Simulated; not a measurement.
Method: DFT PBE, scalar-relativistic, plane waves, PAW. All cells share a 420 eV cutoff and Γ-centred k meshes spaced at most about 0.3 Å⁻¹ (about 0.25 or finer for metals, 2π included). No spin polarisation.

Energies over the elements count from the elements' standard structures at the same level, with no fitted energy shifts. The references include grey tin.

Temperature and zero-point effects are left out. The comparison covers the computed candidates alone. Spin–orbit coupling, which can matter for Sb and Te, is left out. An odd number of electrons in the primitive cell allows no gap without spin; a larger cell or a magnetic state could open one. The reference form of Te is held partly by dispersion forces, which this level lacks.

A search for Sn2Sb3Te2 gave 4 distinct relaxed structures. Coordination counts Sb or Te atoms around Sn (for each partner element, those within 1.25 times its shortest distance or 1.15 times the sum of covalent radii, where it is the nearest in units of that sum or under 1.3). Cells relaxed within their symmetry can be saddle points.

Task: Which structure of Sn2Sb3Te2 came out lowest?

Result: The one with space group R-3m (No. 166), reached from: a cell proposed by chemical analogy. It has a = 4.337 Å, c = 40.179 Å, 31.2 Å³/atom, no gap on the mesh. Around Sn lie 3 Te at 3.07 Å and 3 Sb at 3.09 Å; Sb on a site of symmetry -3m has 6 Sn at 3.09 Å; Sb on a site of symmetry 3m has 3 Sb at 2.96 Å and 3 Te at 3.41 Å; Te is surrounded by 3 Sn at 3.07 Å and 3 Sb at 3.41 Å. Its energy over the elements is −0.06 eV/atom. Whether it is stable depends on the other phases of the system, which aren't compared here. An observed structure of this formula, if there is one, may be missing.

```yaml
crystal:
  lattice:
    - [2.16825, 1.25184, 13.39290]
    - [-2.16825, 1.25184, 13.39290]
    - [0.00000, -2.50368, 13.39290]
  atoms:
    - { symbol: Sn, position: [0.71160, 0.71160, 0.71160] }
    - { symbol: Sn, position: [0.28840, 0.28840, 0.28840] }
    - { symbol: Sb, position: [0.00000, 0.00000, 0.00000] }
    - { symbol: Sb, position: [0.14693, 0.14693, 0.14693] }
    - { symbol: Sb, position: [0.85307, 0.85307, 0.85307] }
    - { symbol: Te, position: [0.42251, 0.42251, 0.42251] }
    - { symbol: Te, position: [0.57749, 0.57749, 0.57749] }
```

Task: How much higher is the R-3m structure with 31.3 Å³/atom and coordination Sn 6 (reached from: a cell proposed by chemical analogy)?

Result: 17 meV/atom. It has no gap on its mesh.

Task: How much higher is the R-3m structure with 31.1 Å³/atom and coordination Sn 6 (reached from: a cell proposed by chemical analogy)?

Result: 39 meV/atom. It has no gap on its mesh.

Some candidate types were left out of the draw beforehand, so a known form may be missing.
